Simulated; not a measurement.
Rigid (100) slab of LuHg, space group Pm-3m (No. 221):

```xyz
4
Lattice="3.5897 0.0000 0.0000 0.0000 3.5897 0.0000 0.0000 0.0000 22.3845" Properties=species:S:1:pos:R:3 pbc="T T T"
Hg    1.7948    1.7948    8.5000
Lu    0.0000    0.0000   10.2948
Hg    1.7948    1.7948   12.2248
Lu    0.0000    0.0000   13.8194
```

Method: DFT PBEsol, scalar-relativistic, plane waves, PAW. Cutoff 420 eV; k points 8×8×1 on the computed 5-atom cell (Γ-centred); Gaussian smearing, width 0.10 eV; no spin polarisation. The cell repeats along c with a dipole correction in the vacuum.

An adatom of O is held over the places (i/4, j/4) of the 1×1 surface cell, counted from the highest atom (Lu), and only its height relaxes; one adatom per 12.9 Å².

(1) Among these places, where is the adatom most and least stable, and how far apart in energy?

The slab is thin and held rigid, with forces of up to 2.6 eV/Å left on its atoms, so relaxing it could reorder the places.

Without spin polarisation weakly bound places lie too high for an open-shell atom.

Spin-orbit coupling is left out, which matters for the bands of heavy elements. The CsCl structure is a prototype's; whether LuHg takes it wasn't checked.

## Answers

(1) Lowest at (i, j) = (1, 2), (2, 1), (2, 3), (3, 2); highest at (0, 0), 3.01 eV above. All energies in eV:

```
i   j=0   j=1   j=2   j=3
0  3.01  2.30  0.08  2.30
1  2.30  1.62  0.00  1.62
2  0.08  0.00  0.72  0.00
3  2.30  1.62  0.00  1.62
```

Heights over the highest slab atom in Å:

| i | j=0 | j=1 | j=2 | j=3 |
| --- | --- | --- | --- | --- |
| 0 | 1.78 | 1.55 | 0.91 | 1.55 |
| 1 | 1.55 | 1.30 | 0.69 | 1.30 |
| 2 | 0.91 | 0.69 | 0.67 | 0.69 |
| 3 | 1.55 | 1.30 | 0.69 | 1.30 |

Wall times, where recorded: PBEsol cell relaxation (2 atoms), 4.5 s; PBEsol relaxation (7 runs, 4 to 5 atoms), 14 to 60 s each. They ran on 4 threads of Intel Xeon 6975P-C (Granite Rapids). Launch command: `dft run input.yaml --threads 4 --pin off --max-ram 10240MiB --backend cpu --events-out ev --progress --plain --runs-dir out`. Each time covers all that its run computed. The hosts were shared with other jobs. The program was a development build.
